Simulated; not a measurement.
Level of theory: DFT PBE, scalar-relativistic, plane waves, PAW. Cutoff 420 eV, Γ-centred meshes of about 0.25 Å⁻¹ or finer for metals and 0.3 Å⁻¹ for insulators (2π included), Gaussian smearing. No spin polarisation.

Temperature and zero-point effects are left out.

Two forms of CsLi₂GaN₂ were relaxed alike.

A.

```yaml
crystal:
  lattice:
    - [5.17186, 0.00000, 0.00000]
    - [-2.58593, 4.47896, 0.00000]
    - [0.00000, 0.00000, 7.52417]
  atoms:
    - { symbol: Cs, position: [0.00000, 0.00000, 0.00000] }
    - { symbol: Li, position: [0.33333, 0.66667, 0.32688] }
    - { symbol: Li, position: [0.33333, 0.66667, 0.67312] }
    - { symbol: Ga, position: [0.00000, 0.00000, 0.50000] }
    - { symbol: N, position: [0.33333, 0.66667, 0.92139] }
    - { symbol: N, position: [0.33333, 0.66667, 0.07861] }
```

B.

```yaml
crystal:
  lattice:
    - [3.49691, 0.00000, 0.00000]
    - [-1.74846, 3.02841, 0.00000]
    - [0.00000, 0.00000, 7.66577]
  atoms:
    - { symbol: Cs, position: [0.00000, 0.00000, 0.00000] }
    - { symbol: Li, position: [0.66667, 0.33333, 0.33397] }
    - { symbol: Li, position: [0.33333, 0.66667, 0.66603] }
    - { symbol: Ga, position: [0.00000, 0.00000, 0.50000] }
    - { symbol: N, position: [0.66667, 0.33333, 0.65197] }
    - { symbol: N, position: [0.33333, 0.66667, 0.34803] }
```

Task: Which would you expect to be lower, and how large is the difference?

Result: B is lower, by 44 meV/atom. A has space group P-6m2 (No. 187), 29.0 Å³/atom and no gap on its mesh; B has space group P-3m1 (No. 164), 13.5 Å³/atom and a gap of 0.32 eV. Counting N atoms around Cs, Ga and Li (those within 1.25 times the shortest such distance or 1.15 times the sum of covalent radii; a plus sign parts nearer from farther groups; the shortest distance is added where it is long for a bond), A has Cs 6, Li 1, Ga 6+6 from 4.4 Å and B has Cs 6, Li 3+1, Ga 6 from 2.3 Å. A holds N–N pairs (shortest 1.18 Å); in B the shortest N–N distance is 3.08 Å. The denser one is the lower, and pressure would at first widen the difference. In A, Cs is surrounded by 6 N at 3.04 Å, 2 Ga at 3.76 Å, 6 Li at 3.87 Å and 6 Cs at 5.17 Å; Li has 1 N at 1.87 Å, 1 Li at 2.61 Å, 1 N at 3.05 Å, 3 Ga at 3.26 Å and 3 Cs at 3.87 Å; around Ga lie 6 Li at 3.26 Å and 2 Cs at 3.76 Å; around N lie 1 N at 1.18 Å, 1 Li at 1.87 Å, 3 Cs at 3.04 Å and 1 Li at 3.05 Å. In B, Cs is surrounded by 6 Li at 3.26 Å, 6 N at 3.35 Å, 6 Cs at 3.50 Å and 2 Ga at 3.83 Å; Li is surrounded by 3 N at 2.02 Å, 3 Ga at 2.39 Å, 1 N at 2.44 Å, 3 Li at 3.25 Å and 3 Cs at 3.26 Å; Ga is surrounded by 6 N at 2.33 Å, 6 Li at 2.39 Å, 6 Ga at 3.50 Å and 2 Cs at 3.83 Å; N is surrounded by 3 Li at 2.02 Å, 3 Ga at 2.33 Å, 1 Li at 2.44 Å, 3 N at 3.08 Å and 3 Cs at 3.35 Å. Both come from trial cells of a structure search, whose lowest cell (P-1, 22.9 Å³/atom) lies 0.31 eV/atom below the lower of the two.

Kohn–Sham gaps at this level usually fall short of measured ones. A magnetic state wasn't ruled out in cells without spin, among them P-6m2. Small gaps are read on the mesh alone, and bands can cross between its points. Cells relaxed within their symmetry can be saddle points. Some candidate types were left out of the draw beforehand, so a known form may be missing.

Wall time of the runs, where recorded: PBE single point (2 runs, 6 atoms), 7.4 to 8.4 s each; PBE cell relaxation (3 runs, 6 to 12 atoms), 15 s to 3.7 min each. They ran on one thread of AMD EPYC 9R45 (Zen 5). Launch command: `dft run input.yaml --threads 1 --pin off --max-ram 2560MiB --backend cpu --events-out ev --progress --plain --runs-dir out`. Each time covers all that its run computed. The hosts were shared with other jobs. The program was a development build.
